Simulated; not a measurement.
Level of theory: DFT PBE, scalar-relativistic, plane waves, PAW. Several structures of Ta3Si3N were relaxed, and the powder pattern of one of them was computed from 10° to 70° in 2θ (λ = 1.5406 Å; lines under 1 % are left out).

Cu Kα1 powder pattern (kinematic, no thermal factors).
2θ (°) (relative intensity): 11.97 (100), 18.99 (16), 22.04 (2), 22.97 (5), 24.08 (21), 25.61 (9), 28.36 (73), 30.14 (28), 31.54 (32), 32.08 (13), 34.04 (48), 34.67 (43), 35.44 (4), 36.47 (8), 38.53 (42), 39.94 (11), 39.96 (33), 40.62 (22), 41.04 (5), 41.06 (31), 42.23 (16), 44.95 (3), 45.09 (31), 46.84 (6), 46.94 (5), 48.05 (19), 49.00 (13), 49.31 (4), 50.05 (2), 52.42 (2), 52.45 (2), 52.63 (20), 52.76 (4), 54.19 (5), 54.19 (2), 54.23 (2), 55.40 (2), 56.38 (16), 56.46 (2), 58.67 (4), 59.23 (3), 59.55 (10), 60.87 (2), 61.86 (8), 62.00 (12), 62.66 (10), 62.67 (1), 62.86 (2), 63.79 (4), 65.34 (6), 65.68 (1), 65.72 (3), 65.84 (1), 66.15 (6), 66.46 (7), 67.10 (17), 67.28 (6), 67.62 (9), 68.06 (5), 68.53 (10), 68.83 (2), 68.85 (11), 69.03 (2), 69.67 (7), 69.92 (6), 69.99 (4)

Problem. Which structure gives it?
A.

```cif
data_structure
_symmetry_space_group_name_H-M 'P4/mmm'
_symmetry_Int_Tables_number 123
_cell_length_a 3.2217
_cell_length_b 3.2217
_cell_length_c 9.4777
_cell_angle_alpha 90.000
_cell_angle_beta 90.000
_cell_angle_gamma 90.000
_cell_volume 98.37
loop_
_atom_site_label
_atom_site_type_symbol
_atom_site_symmetry_multiplicity
_atom_site_Wyckoff_symbol
_atom_site_fract_x
_atom_site_fract_y
_atom_site_fract_z
_atom_site_occupancy
Ta1 Ta 2 g 0.00000 0.00000 0.77469 1
Ta2 Ta 1 c 0.50000 0.50000 0.00000 1
Si1 Si 2 h 0.50000 0.50000 0.36308 1
Si2 Si 1 b 0.00000 0.00000 0.50000 1
N1 N 1 a 0.00000 0.00000 0.00000 1
```

B.

```cif
data_structure
_symmetry_space_group_name_H-M 'Pm'
_symmetry_Int_Tables_number 6
_cell_length_a 4.6737
_cell_length_b 3.4751
_cell_length_c 7.3933
_cell_angle_alpha 90.000
_cell_angle_beta 92.589
_cell_angle_gamma 90.000
_cell_volume 119.96
loop_
_atom_site_label
_atom_site_type_symbol
_atom_site_symmetry_multiplicity
_atom_site_Wyckoff_symbol
_atom_site_fract_x
_atom_site_fract_y
_atom_site_fract_z
_atom_site_occupancy
Ta1 Ta 1 b 0.51600 0.50000 0.84642 1
Ta2 Ta 1 a 0.01043 0.00000 0.70618 1
Ta3 Ta 1 b 0.02862 0.50000 0.11328 1
Si1 Si 1 a 0.88177 0.00000 0.35682 1
Si2 Si 1 a 0.49539 0.00000 0.57577 1
Si3 Si 1 b 0.53916 0.50000 0.22355 1
N1 N 1 b 0.02064 0.50000 0.84465 1
```

C.

```cif
data_structure
_symmetry_space_group_name_H-M 'R32:H'
_symmetry_Int_Tables_number 155
_cell_length_a 5.8818
_cell_length_b 5.8818
_cell_length_c 10.8659
_cell_angle_alpha 90.000
_cell_angle_beta 90.000
_cell_angle_gamma 120.000
_cell_volume 325.54
loop_
_atom_site_label
_atom_site_type_symbol
_atom_site_symmetry_multiplicity
_atom_site_Wyckoff_symbol
_atom_site_fract_x
_atom_site_fract_y
_atom_site_fract_z
_atom_site_occupancy
Ta1 Ta 9 e 0.67657 0.66667 0.16667 1
Si1 Si 9 d 0.34218 0.33333 0.33333 1
N1 N 3 b 0.33333 0.66667 0.16667 1
```

D.

```cif
data_structure
_symmetry_space_group_name_H-M 'R3m:H'
_symmetry_Int_Tables_number 160
_cell_length_a 7.7871
_cell_length_b 7.7871
_cell_length_c 5.6814
_cell_angle_alpha 90.000
_cell_angle_beta 90.000
_cell_angle_gamma 120.000
_cell_volume 298.36
loop_
_atom_site_label
_atom_site_type_symbol
_atom_site_symmetry_multiplicity
_atom_site_Wyckoff_symbol
_atom_site_fract_x
_atom_site_fract_y
_atom_site_fract_z
_atom_site_occupancy
Ta1 Ta 9 b 0.74462 0.87231 0.42319 1
Si1 Si 9 b 0.78037 0.21963 0.26778 1
N1 N 3 a 0.00000 0.00000 0.18081 1
```

Solution. B. Its strongest line, at 2θ = 11.97°, has d = λ/(2 sin θ) = 7.386 Å and is the (0 0 1) reflection of the conventional Pm cell with a = 4.674 Å, b = 3.475 Å, c = 7.393 Å, β = 92.6°. The others have their strongest lines at 33.6° (A); 39.4° (C); 40.1° (D).

The cells needn't be stable.
